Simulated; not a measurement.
Structure: a free-standing chair-type functionalised monolayer of SiSnHH, at its r2SCAN minimum. The sheet's in-plane cell has a = 4.273 Å, b = 4.273 Å (γ = 120.0°), and its outermost atoms lie 3.99 Å apart along the normal. Si is surrounded by 1 H at 1.49 Å and 3 Sn at 2.59 Å; Sn is surrounded by 1 H at 1.72 Å and 3 Si at 2.59 Å; H is surrounded by 1 Si at 1.49 Å; H is surrounded by 1 Sn at 1.72 Å.

```yaml
crystal:
  lattice:
    - [4.27331, 0.00000, 0.00000]
    - [-2.13666, 3.70080, 0.00000]
    - [0.00000, 0.00000, 31.60587]
  atoms:
    - { symbol: Si, position: [0.33333, 0.66667, 0.32819] }
    - { symbol: Sn, position: [0.66667, 0.33333, 0.30368] }
    - { symbol: H, position: [0.33333, 0.66667, 0.37540] }
    - { symbol: H, position: [0.66667, 0.33333, 0.24929] }
```
Periodic in the plane only; c spans the vacuum.

4 runs of the program on this cell differ in the functional (and in the settings that go with it). Levels are in eV from each run's valence top; v1 is the last filled band, c1 the first empty one.

Run A, mean stress 0.0 N/m (compression positive):
```
point      v5     v3     v1    c1    c2    c3
    Γ  -10.30  -2.49   0.00  1.67  3.96  3.96
    M   -8.54  -3.61  -1.43  2.21  3.95  4.78
    K   -7.92  -3.28  -2.77  4.36  4.64  4.91
```

Run B, mean stress -0.1 N/m (compression positive):
```
point      v5     v3     v1    c1    c2    c3
    Γ  -11.04  -2.77   0.00  2.68  5.12  5.15
    M   -9.19  -3.93  -1.52  3.25  4.99  5.85
    K   -8.55  -3.58  -3.02  5.41  5.75  5.97
```

Run C, mean stress +0.6 N/m (compression positive):
```
point     v5     v3     v1    c1    c2    c3
    Γ  -9.86  -2.35   0.00  1.38  3.71  3.71
    M  -8.19  -3.41  -1.36  1.97  3.60  4.38
    K  -7.58  -3.09  -2.61  4.03  4.23  4.48
```

Run D, mean stress -0.9 N/m (compression positive):
```
point     v5     v3     v1    c1    c2    c3
    Γ  -9.89  -2.25   0.00  1.26  3.67  3.67
    M  -8.21  -3.37  -1.36  1.86  3.47  4.34
    K  -7.54  -3.01  -2.56  3.85  4.15  4.40
```

**Question.** Match the runs to LDA, PBE, r2SCAN, PBE0.

**Answer.** A is r2SCAN, B is PBE0, C is PBE, D is LDA. In order of the gap: LDA 1.26, PBE 1.38, r2SCAN 1.67, PBE0 2.68 eV.

Values at 0 K without nuclear motion; spin polarisation is off, and the phase may be a hypothetical one.

Spin-orbit coupling is left out, which matters wherever the heavy atoms make up the band edges.

The program warns that its thresholds are loose for a hybrid's stress.

The meshes of the hybrids are coarse, so their gaps aren't converged to the digits shown.

Wall-clock times with 4 atoms in the input: LDA single point, 7.7 s; PBE band structure, 10 s; PBE relaxation, 13 s; r2SCAN single point, 19 s; r2SCAN relaxation, 33 s; PBE0 single point, 1.9 min. They ran on 4 threads of Arm Neoverse V1. Launch command: `dft run input.yaml --threads 4 --pin off --max-ram 5529MiB --backend cpu --events-out ev --progress --plain --runs-dir out`. The times give a sense of scale, and aren't a controlled comparison. The hosts were shared, and the program was a development build.
